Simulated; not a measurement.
## A Pb vacancy in rocksalt PbS, 63 atoms, charge −2

All numbers come from an electronic-structure code (PAW, plane waves, no spin–orbit coupling) at the single k point (¼, ¼, ¼) without its symmetry partners. The atoms were relaxed with PBEsol in a fixed cell; other functionals are single points on those atoms unless said otherwise. The valence top and gap of the host come from its small cell on a dense mesh, with the band extrema sought between the mesh points, lined up by the mean potential, PBEsol gap 0.19 eV, HSE06 gap 0.71 eV. The charge correction uses an assumed dielectric constant of 170.

Cell: a = 11.800 Å, b = 11.800 Å, c = 11.800 Å, α = 90.00°, β = 90.00°, γ = 90.00°.

Nearest atoms after relaxation, from the placed atom (for vacancies from the middle of the vacant sites): S at 2.96 Å, S at 2.97 Å, S at 2.98 Å, S at 2.98 Å, S at 2.98 Å, S at 2.99 Å.

Chemical potentials μ are those of reference phases of the elements at zero temperature by the same functional (the usual solids, diamond for C, grey Sn, and the molecules H2, N2, O2, F2, Cl2, Br2 and S8).

```
functional  E(defect) − E(host) − Σ nμ + q·E_VBM (eV)  monopole (eV)  alignment (eV)  formation energy at E_F = VBM (eV)  moment (μB)              wall time, shared host
    PBEsol                                       0.87           0.04            0.35                                1.26  0 (no spin)  4.5 s on NVIDIA GB200 (relaxation)
     HSE06                                       1.11           0.04            0.37                                1.52  0 (no spin)                29 s on NVIDIA GB200
```

(1) How does the monopole term follow by hand for this cubic cell?

All elements are taken at their own reference at once; growth conditions shift these energies, within the limits that competing phases set.

One k point and a cell of this size can leave errors of several tenths of an eV in such numbers.

Results:

(1) q²·α·e²/(4πε₀)/(2εL) with the Madelung constant α = 2.837 and e²/4πε₀ = 14.40 eV·Å: 4 × 2.837 × 14.40 / (2 × 170 × 11.800) = 0.04 eV.
